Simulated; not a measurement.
# Al started on a Be site in zincblende BeSe, 64 atoms, charge −1

All numbers come from an electronic-structure code (PAW, plane waves, no spin–orbit coupling) at the single k point (¼, ¼, ¼) without its symmetry partners. The atoms were relaxed with PBEsol in a fixed cell; other functionals are single points on those atoms unless said otherwise. The valence top and gap of the host come from its small cell on a dense mesh, with the band extrema sought between the mesh points, lined up by the mean potential, PBEsol gap 2.47 eV, HSE06 gap 3.44 eV. The charge correction uses an assumed dielectric constant of 7.

Cell: a = 10.258 Å, b = 10.258 Å, c = 10.258 Å, α = 90.00°, β = 90.00°, γ = 90.00°.

Nearest atoms after relaxation, from the placed atom (for vacancies from the middle of the vacant sites): Se at 2.40 Å, Se at 2.41 Å, Se at 2.41 Å, Be at 2.62 Å, Be at 2.62 Å, Be at 2.65 Å, Se at 3.27 Å, Se at 3.28 Å.

Chemical potentials μ are those of reference phases of the elements at zero temperature by the same functional (the usual solids, diamond for C, grey Sn, and the molecules H2, N2, O2, F2, Cl2, Br2 and S8).

```csv
functional,E(defect) − E(host) − Σ nμ + q·E_VBM (eV),monopole (eV),alignment (eV),formation energy at E_F = VBM (eV),moment (μB),"wall time, shared host"
PBEsol,4.69,0.28,-0.11,4.86,0 (no spin),11 s on NVIDIA GB200 (relaxation)
HSE06,5.72,0.28,-0.10,5.90,0 (no spin),18 s on NVIDIA GB200
```

Problem. How does the monopole term follow by hand for this cubic cell?

Solution. q²·α·e²/(4πε₀)/(2εL) with the Madelung constant α = 2.837 and e²/4πε₀ = 14.40 eV·Å: 1 × 2.837 × 14.40 / (2 × 7 × 10.258) = 0.28 eV.

HSE06 one-electron levels near the gap (the ten most localised at most), from the host's valence top, not corrected for the charge's images:

| level (eV) | spin | filling | atoms sharing it | element of the atom with most weight |
| --- | --- | --- | --- | --- |
| -0.25 | both | 2.00 | 46.0 | spread |
| -0.06 | both | 2.00 | 12.2 | Se |
| 2.29 | both | 2.00 | 10.7 | Al |

All elements are taken at their own reference at once; growth conditions shift these energies, within the limits that competing phases set.

One k point and a cell of this size can leave errors of several tenths of an eV in such numbers.
